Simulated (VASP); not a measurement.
# La2O3 in VASP: work function with LDA

Aim: the work function of La2O3 with LDA.

Program: VASP 6.6.1. These are calculated values, not measurements. Logs are shortened: lines on timing, memory, paths and dates and some standing lists are left out, and cuts for length are marked.

## (1) Starting point

The cell holds a slab with vacuum, 15 atoms: a = 3.861 Å, b = 3.861 Å, c = 30.282 Å, α = 90.00°, β = 90.00°, γ = 120.00°.

The cell was built by a generator and needn't be a form met in nature.

## (2) Work function, LDA

File INCAR:

```
SYSTEM = La2O3
PREC = Accurate
ENCUT = 520
EDIFF = 1E-6
ISMEAR = 0
SIGMA = 0.03
LREAL = .False.
LASPH = .True.
NELM = 60
ALGO = Normal
ISIF = 2
LWAVE = .False.
LCHARG = .True.
LDIPOL = .True.
IDIPOL = 3
DIPOL = 0.5 0.5 0.500
GGA = CA
LVHAR = .True.
LVACPOTAV = .True.
KPAR = 4
```

File KPOINTS:

```
Automatic mesh
0
Gamma
  8 8 1
  0 0 0
```

File POSCAR:

```
La2O3                                   
1.0
    3.8609907100      0.0000000000      0.0000000000
   -1.9304953600      3.3437160600      0.0000000000
    0.0000000000      0.0000000000     30.2821524100
  O               La            
     9     6
Direct
     0.3333330000000032    0.6666669999999968    0.2335306844152653
     1.0000000000000000    0.0000000000000000    0.3021858109989954
     0.6666669999999968    0.3333330000000032    0.3720723143805270
     0.3333330000000032    0.6666669999999968    0.4296339484695147
     1.0000000000000000    0.0000000000000000    0.5000000000000000
     0.6666669999999968    0.3333330000000032    0.5703660515304853
     0.3333330000000032    0.6666669999999968    0.6279276856194730
     1.0000000000000000    0.0000000000000000    0.6978141890010050
     0.6666669999999968    0.3333330000000032    0.7664693155847347
     0.6666669999999968    0.3333330000000032    0.2534345422255068
     0.3333330000000032    0.6666669999999968    0.3501641501646546
     0.6666669999999968    0.3333330000000032    0.4515242864985839
     0.3333330000000032    0.6666669999999968    0.5484757135014159
     0.6666669999999968    0.3333330000000032    0.6498358498353453
     0.3333330000000032    0.6666669999999968    0.7465654577744930
```

Potentials or basis: VASP PAW LDA potentials, release 64 (O, La).

The run is started by

```console
> cat potpaw_LDA.64/O/POTCAR potpaw_LDA.64/La/POTCAR > POTCAR
> mpirun -np 4 vasp_std > vasp.out
```

OUTCAR:

```text
SYSTEM = La2O3
   PREC = Accurate
   ENCUT = 520
   EDIFF = 1E-6
   ISMEAR = 0
   LREAL = .False.
   LASPH = .True.
   NELM = 60
   ISIF = 2
   GGA = CA

 ion  position               nearest neighbor table
   1  0.333  0.667  0.234-  10 2.31  10 2.31  10 2.31
   2  0.000  0.000  0.302-  11 2.66  11 2.66  11 2.66  10 2.67  10 2.67  10 2.67
   3  0.667  0.333  0.372-  11 2.33  11 2.33  11 2.33  12 2.41
   4  0.333  0.667  0.430-  12 2.33  12 2.33  12 2.33  11 2.41
   5  0.000  0.000  0.500-  12 2.67  13 2.67  12 2.67  13 2.67  12 2.67  13 2.67
   6  0.667  0.333  0.570-  13 2.33  13 2.33  13 2.33  14 2.41
   7  0.333  0.667  0.628-  14 2.33  14 2.33  14 2.33  13 2.41
   8  0.000  0.000  0.698-  14 2.66  14 2.66  14 2.66  15 2.67  15 2.67  15 2.67
   9  0.667  0.333  0.766-  15 2.31  15 2.31  15 2.31
  10  0.667  0.333  0.253-   1 2.31   1 2.31   1 2.31   2 2.67   2 2.67   2 2.67  11 3.68  11 3.68
                            11 3.68
  11  0.333  0.667  0.350-   3 2.33   3 2.33   3 2.33   4 2.41   2 2.66   2 2.66   2 2.66  10 3.68
                            10 3.68  10 3.68
  12  0.667  0.333  0.452-   4 2.33   4 2.33   4 2.33   3 2.41   5 2.67   5 2.67   5 2.67
  13  0.333  0.667  0.548-   6 2.33   6 2.33   6 2.33   7 2.41   5 2.67   5 2.67   5 2.67
  14  0.667  0.333  0.650-   7 2.33   7 2.33   7 2.33   6 2.41   8 2.66   8 2.66   8 2.66  15 3.68
                            15 3.68  15 3.68
  15  0.333  0.667  0.747-   9 2.31   9 2.31   9 2.31   8 2.67   8 2.67   8 2.67  14 3.68  14 3.68
                            14 3.68

  LATTYP: Found a hexagonal cell.
 ALAT       =     3.8609907100
 C/A-ratio  =     7.8431041887

  Lattice vectors:

 A1 = (   3.8609907100,   0.0000000000,   0.0000000000)
 A2 = (  -1.9304953600,   3.3437160600,   0.0000000000)
 A3 = (   0.0000000000,   0.0000000000,  30.2821524100)

Analysis of symmetry for initial positions (statically):
=====================================================================
 Subroutine PRICEL returns:
 Original cell was already a primitive cell.

 Routine SETGRP: Setting up the symmetry group for a
 hexagonal supercell.

 Subroutine GETGRP returns: Found 12 space group operations
 (whereof 12 operations were pure point group operations)
 out of a pool of 24 trial point group operations.

The static configuration has the point symmetry D_3d.

Analysis of symmetry for dynamics (positions and initial velocities):
=====================================================================
 Subroutine PRICEL returns:
 Original cell was already a primitive cell.

 Routine SETGRP: Setting up the symmetry group for a
 hexagonal supercell.

 Subroutine GETGRP returns: Found 12 space group operations
 (whereof 12 operations were pure point group operations)
 out of a pool of 24 trial point group operations.

The dynamic configuration has the point symmetry D_3d.

 Subroutine INISYM returns: Found 12 space group operations
 (whereof 12 operations are pure point group operations),
 and found     1 'primitive' translations

----------------------------------------------------------------------------------------

                                     Primitive cell

  volume of cell :     390.9443

  direct lattice vectors                    reciprocal lattice vectors
     3.860990710  0.000000000  0.000000000     0.259000882  0.149534228  0.000000000
    -1.930495360  3.343716060  0.000000000     0.000000000  0.299068456  0.000000000
     0.000000000  0.000000000 30.282152410     0.000000000  0.000000000  0.033022752

  length of vectors
     3.860990710  3.860990731 30.282152410     0.299068458  0.299068456  0.033022752

  position of ions in fractional coordinates (direct lattice)
     0.333333000  0.666667000  0.233530684
     0.000000000  0.000000000  0.302185811
     0.666667000  0.333333000  0.372072314
     0.333333000  0.666667000  0.429633948
     0.000000000  0.000000000  0.500000000
     0.666667000  0.333333000  0.570366052
     0.333333000  0.666667000  0.627927686
     0.000000000  0.000000000  0.697814189
     0.666667000  0.333333000  0.766469316
     0.666667000  0.333333000  0.253434542
     0.333333000  0.666667000  0.350164150
     0.666667000  0.333333000  0.451524286
     0.333333000  0.666667000  0.548475714
     0.666667000  0.333333000  0.649835850
     0.333333000  0.666667000  0.746565458

  ion indices of the primitive-cell ions
[... 41 lines left out ...]
 Found     10 irreducible k-points:

 Following reciprocal coordinates:
            Coordinates               Weight
  0.000000  0.000000  0.000000      1.000000
  0.125000  0.000000  0.000000      6.000000
  0.250000  0.000000  0.000000      6.000000
  0.375000 -0.000000  0.000000      6.000000
  0.500000  0.000000  0.000000      3.000000
  0.125000  0.125000  0.000000      6.000000
  0.250000  0.125000  0.000000     12.000000
  0.375000  0.125000  0.000000     12.000000
  0.250000  0.250000  0.000000      6.000000
  0.375000  0.250000  0.000000      6.000000
   k-points           NKPTS =     10   k-points in BZ     NKDIM =     10   number of bands    NBANDS=     72
   number of dos      NEDOS =    301   number of ions     NIONS =     15
   total plane-waves  NPLWV = 216000
   dimension x,y,z NGX =    30 NGY =   30 NGZ =  240
   dimension x,y,z NGXF=    60 NGYF=   60 NGZF=  480
   ions per type =               9   6
   NGX,Y,Z   is equivalent  to a cutoff of  12.92, 12.92, 13.18 a.u.
   NGXF,Y,Z  is equivalent  to a cutoff of  25.83, 25.83, 26.35 a.u.
 SYSTEM =  La2O3
   PREC   = accura    normal or accurate (medium, high low for compatibility)
   ISTART =      0    job   : 0-new  1-cont  2-samecut
   ICHARG =      2    charge: 1-file 2-atom 10-const
   ISPIN  =      1    spin polarized calculation?
   LNONCOLLINEAR =      F non collinear calculations
   LSORBIT =      F    spin-orbit coupling
   LASPH  =      T    aspherical Exc in radial PAW
   ENCUT  =  520.0 eV  38.22 Ry    6.18 a.u.   7.18  7.18 56.30*2*pi/ulx,y,z
   NELM   =     60;   NELMIN=  2; NELMDL= -5     # of ELM steps
   EDIFF  = 0.1E-05   stopping-criterion for ELM
   LREAL  =      F    real-space projection
   EDIFFG = 0.1E-04   stopping-criterion for IOM
   NSW    =      0    number of steps for IOM
   IBRION =     -1    ionic relax: 0-MD 1-quasi-New 2-CG
   NFREE  =      0    steps in history (QN), initial steepest desc. (CG)
   ISIF   =      2    stress and relaxation
   ISYM   =      2    0-nonsym 1-usesym 2-fastsym
   POTIM  = 0.5000    time-step for ionic-motion
   TEBEG  =    0.0;   TEEND  =   0.0 temperature during run
   PSTRESS=    0.0 pullay stress
   NELECT =     120.0000    total number of electrons
   NUPDOWN=      -1.0000    fix difference up-down
   EMIN   =  10.00;   EMAX   =-10.00  energy-range for DOS
   EFERMI =   0.00;   METHOD = LEGACY
   ISMEAR =     0;   SIGMA  =   0.03  broadening in eV -4-tet -1-fermi 0-gaus
   EFERMI_NEDOS =   21; number of points for ismear=-14 and -15
   IALGO  =     38    algorithm
   IMIX   =      4    mixing-type and parameters
     AMIX     =   0.40;   BMIX     =  1.00
     AMIX_MAG =   1.60;   BMIX_MAG =  1.00
  volume/ion in A,a.u.               =      26.06       175.88
  Fermi-wavevector in a.u.,A,eV,Ry     =   1.104325  2.086872 16.592767  1.219534
  Thomas-Fermi vector in A             =   2.240796
   LORBIT       =      0    0 simple, 1 ext, 2 COOP (PROOUT), +10 PAW based schemes
   GGA     = CA    functional components
   LHFCALC =     F    Hartree Fock is set to
   AEXX    =    0.0000 exact exchange contribution
   IVDW    =     0    specifies the selected vdW correction
   LEPSILON=     F    determine dielectric tensor
   LRPA    =     F    only Hartree local field effects (RPA)
 non-spin polarized calculation
 Gauss-broadening in eV      SIGMA  =   0.03
  energy-cutoff  :      520.00
  volume of cell :      390.94
 maximum number of plane-waves:     10575
 NGX is ok and might be reduce to    30
   NGX = 15   NGY = 15   NGZ =113

 dipolmoment           0.000000      0.000000     -0.000000 electrons x Angstroem

 number of electron     120.0000003 magnetization

 dipolmoment           0.000000      0.000000      0.000000 electrons x Angstroem

 Free energy of the ion-electron system (eV)
  ---------------------------------------------------
  ext. energy  EPLUGINS =         0.00000000
  ---------------------------------------------------
  free energy    TOTEN  =      -136.23586627 eV

  energy without entropy =     -136.23586627  energy(sigma->0) =     -136.23586627

 E-fermi :   1.5623     XC(G=0):  -7.1136

 val. band max:        1.3544951384   @ k =   0.2500   0.2500   0.0000
 cond. band min:       5.2530727287   @ k =   0.5000   0.0000   0.0000
 fundamental gap:      3.8985775903
 Fermi energy:         1.5622938733

 k-point     1 :       0.0000    0.0000    0.0000
  band No.  band energies     occupation
      1     -28.2316      2.00000
      2     -28.2307      2.00000
      3     -28.0596      2.00000
      4     -27.9795      2.00000
      5     -27.8696      2.00000
      6     -27.8019      2.00000
[... 739 lines left out ...]
     71       6.3961      0.00000
     72       6.4066      0.00000

------------------------ aborting loop because EDIFF is reached ----------------------------------------

  FORCE on cell =-STRESS in cart. coord.  units (eV):
  Direction    XX          YY          ZZ          XY          YZ          ZX
  --------------------------------------------------------------------------------------
  -------------------------------------------------------------------------------------
  Total       -2.9180645     -2.9180646     -0.3388024      0.0000000      0.0000000      0.0000000
  in kB      -11.9588821    -11.9588823     -1.3884881      0.0000000      0.0000000      0.0000000
  external PRESSURE =      -8.4354175 kB  Pullay stress =       0.0000000 kB

 VOLUME and BASIS-vectors are now :
 -----------------------------------------------------------------------------
  energy-cutoff  :      520.00
  volume of cell :      390.94
      direct lattice vectors                 reciprocal lattice vectors
     3.860990710  0.000000000  0.000000000     0.259000882  0.149534228  0.000000000
    -1.930495360  3.343716060  0.000000000     0.000000000  0.299068456  0.000000000
     0.000000000  0.000000000 30.282152410     0.000000000  0.000000000  0.033022752

 POSITION                                       TOTAL-FORCE (eV/Angst)
 -----------------------------------------------------------------------------------
     -0.00000      2.22915      7.07181         0.000000     -0.000000      0.004335
      0.00000      0.00000      9.15084        -0.000000     -0.000000     -0.000649
      1.93050      1.11457     11.26715        -0.000000      0.000000      0.001749
     -0.00000      2.22915     13.01024         0.000000      0.000000      0.001093
      0.00000      0.00000     15.14108        -0.000000      0.000000      0.000000
      1.93050      1.11457     17.27191        -0.000000     -0.000000     -0.001093
     -0.00000      2.22915     19.01500         0.000000      0.000000     -0.001749
      0.00000      0.00000     21.13132        -0.000000      0.000000      0.000649
      1.93050      1.11457     23.21034         0.000000      0.000000     -0.004335
      1.93050      1.11457      7.67454         0.000000     -0.000000      0.003845
     -0.00000      2.22915     10.60372         0.000000      0.000000     -0.002932
      1.93050      1.11457     13.67313         0.000000     -0.000000      0.003753
     -0.00000      2.22915     16.60903        -0.000000      0.000000     -0.003753
      1.93050      1.11457     19.67843        -0.000000     -0.000000      0.002932
     -0.00000      2.22915     22.60761        -0.000000      0.000000     -0.003845
 -----------------------------------------------------------------------------------
    total drift:                                0.000000      0.000000      0.000000

  FREE ENERGIE OF THE ION-ELECTRON SYSTEM (eV)
  ---------------------------------------------------
  free  energy   TOTEN  =      -136.2358662683 eV

  energy  without entropy=     -136.2358662683  energy(sigma->0) =     -136.23586627

 vacuum level on the upper side and lower side of the slab         7.160         7.160
```

It took 4 min on 4 MPI ranks of Intel Xeon 6975P-C (Granite Rapids), shared host; peak memory 0.51 GiB.

Results:

```
Free energy                            : -136.2359 eV
Largest force                          : 0.004 eV/Å
Band gap on the k mesh                 : 3.90 eV, indirect (least direct gap 3.98 eV)
Ionisation potential of the upper face : 5.81 eV
```

Forces on the atoms (eV/Å):
```
O    0.000  0.000  0.004
O    0.000  0.000 -0.001
O    0.000  0.000  0.002
O    0.000  0.000  0.001
O    0.000  0.000  0.000
O    0.000  0.000 -0.001
O    0.000  0.000 -0.002
O    0.000  0.000  0.001
O    0.000  0.000 -0.004
La   0.000  0.000  0.004
La   0.000  0.000 -0.003
La   0.000  0.000  0.004
La   0.000  0.000 -0.004
La   0.000  0.000  0.003
La   0.000  0.000 -0.004
```

Caveat: spin-orbit coupling is left out, which moves the levels of the heavy elements.
